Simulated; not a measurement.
This guess for Ti₃Si₂ is about to be relaxed.

```yaml
crystal:
  lattice:
    - [3.66670, 0.00000, 0.00000]
    - [-1.83335, 3.17546, 0.00000]
    - [0.00000, 0.00000, 5.73877]
  atoms:
    - { symbol: Ti, position: [0.25000, 0.25000, 0.00000] }
    - { symbol: Ti, position: [0.75000, 0.00000, 0.00000] }
    - { symbol: Ti, position: [0.00000, 0.75000, 0.00000] }
    - { symbol: Si, position: [0.33333, 0.66667, 0.25000] }
    - { symbol: Si, position: [0.66667, 0.33333, 0.75000] }
```

Computed with an electronic-structure code, DFT PBE, scalar-relativistic, plane waves, PAW. Cutoff 420 eV, Gaussian smearing, Γ-centred meshes. Cell and atoms relax first on a coarse mesh and then on a finer one. In between, the cell is made exact in the group found at 0.06 Å. In metals the finer mesh still leaves noise of several meV/atom or more. The steps can't lower the symmetry of their start. No spin polarisation in the relaxation; trial moments died out in a coarse test.

A guess keeps its type if space group and coordination stay and the shape of the cell changes little (axis ratios within about 15 %, angles within 6°); the volume may change.

**Question.** Does this structure survive the relaxation?

**Answer.** It doesn't keep its type. The symmetry goes from P321 (No. 150) to P-62m (No. 189). The volume per atom grows by 34.2 %, from 13.4 to 17.9 Å³. The shortest distance goes from 1.59 Å (Ti–Ti) to 2.64 Å (Ti–Si). Counting neighbours within 15 % of an atom's shortest distance, the start has Si 3, Ti 2 and the end Si 9, Ti 10. In detail, at the end Ti has 4 Si at 2.64 Å, 4 Ti at 2.83 Å and 2 Ti at 3.01 Å; Si is surrounded by 6 Ti at 2.64 Å and 3 Si at 2.89 Å.

Space group P-62m (No. 189). a = 5.005 Å, b = 5.005 Å, c = 4.135 Å, α = 90.00°, β = 90.00°, γ = 120.00°
```json
{"atom": "Ti", "site": "3g", "symmetry": "m2m", "x": "0.3474", "y": "0.3474", "z": "0.5000"}
{"atom": "Si", "site": "2c", "symmetry": "-6..", "x": "0.3333", "y": "0.6667", "z": "0.0000"}
```

The last run used a 12×12×10 mesh (in the run's order of axes) for its 5-atom cell and Gaussian smearing of 0.10 eV. A structure relaxed within its symmetry needn't be a true minimum. Another cell of Ti3Si2 relaxed alike, in P6_3/m, lies 0.33 eV/atom lower, so this cell isn't the stable form at this level.

Wall time of the runs, where recorded: PBE single point (2 runs, 5 atoms), 8.2 to 38 s each; PBE cell relaxation (3 runs, 5 to 10 atoms), 2.6 to 3.7 min each. They ran on one thread of Intel Xeon at 2.5 GHz (Skylake/Cascade Lake). Launch command: `dft run input.yaml --threads 1 --pin off --max-ram 2560MiB --backend cpu --events-out ev --progress --plain --runs-dir out`. The times give a sense of scale, and aren't a controlled comparison. The hosts were shared, so the times are rough. The program was a development build.
